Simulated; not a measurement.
# Quadrupolar parameters in V2O3 under strain

The cell is an entry of the Crystallography Open Database (COD), relaxed with PBE at fixed cell and then changed (z stretched by 2 %, ions relaxed).

```
V O
1.0
     4.30481   -2.50135    0.00000
     4.30481    2.50135    0.00000
    -3.01759    0.00000    4.74286
V O
4 6
Cartesian
  0.5867 1.2420 4.6256
  3.4966 1.2420 2.4887
  5.0054 -1.2420 0.1172
  2.0955 -1.2420 2.2542
  6.4784 -0.4400 1.1757
  0.6224 -0.4400 1.1957
  -0.8864 0.4400 3.5672
  4.9697 0.4400 3.5471
  2.0416 0.3540 3.5571
  3.5504 -0.3540 1.1857
```

Atom numbers follow the list; atoms alike are taken as one site, whose name carries the number of the first.

Level of theory: DFT, PBE, plane waves and PAW, scalar-relativistic, collinear spin, 420 eV cutoff, Γ-centred 9×9×8 k-points, Fermi–Dirac smearing 0.05 eV. Start moments as typed (μB): 2 on each V, none on the rest.

C_Q = eQV_zz/h, which is 24.18 MHz for Q = 1 b and V_zz = 10²¹ V/m²; η = (V_xx − V_yy)/V_zz.

⁵¹V: I = 7/2, Q = -52.00 mb; 17O: I = 5/2, Q = -25.58 mb. Nuclear quadrupole moments: year-2017 set (Pyykkö).

```tsv
site	atoms (order as listed)	first shell	V_zz (10²¹ V/m²)	η	C_Q (MHz)
V	1, 2, 3, 4	6 O at 1.98–2.10 Å	-1.57	0.73	1.98
O5	5, 6, 7, 8	4 V at 1.98–2.10 Å	-3.86	0.23	2.39
O9	9, 10	4 V at 2.01–2.06 Å	-4.34	0.14	2.69
```

Runs of this kind can end above the lowest electronic state. The run finds no gap above 0.1 eV (a metal, or nearly one), so the gradients can move by 10 % or more with the k-mesh. Semilocal functionals can leave a metal where correlation in the d or f shell opens a gap in the real compound, and that would change the values at and beside V. At this changed cell the PBE pressure is -9 GPa. Measured V2O3 orders antiferromagnetically, but in this run all moments are parallel, as the start or the cell imposes: fields and spin densities carried over to other atoms belong to this order alone, and gaps, moments and gradients can differ too.

Run time: the run behind this (10 atoms in its input) took 90 s of wall time on 4 threads of Intel Xeon Platinum 8488C (Sapphire Rapids), with a peak memory of 2 GiB. Launch command: `dft run input.yaml --threads 4 --pin off --max-ram 8192MiB --backend cpu --events-out ev --progress --plain --runs-dir out`. The host was shared, and the program was a development build.
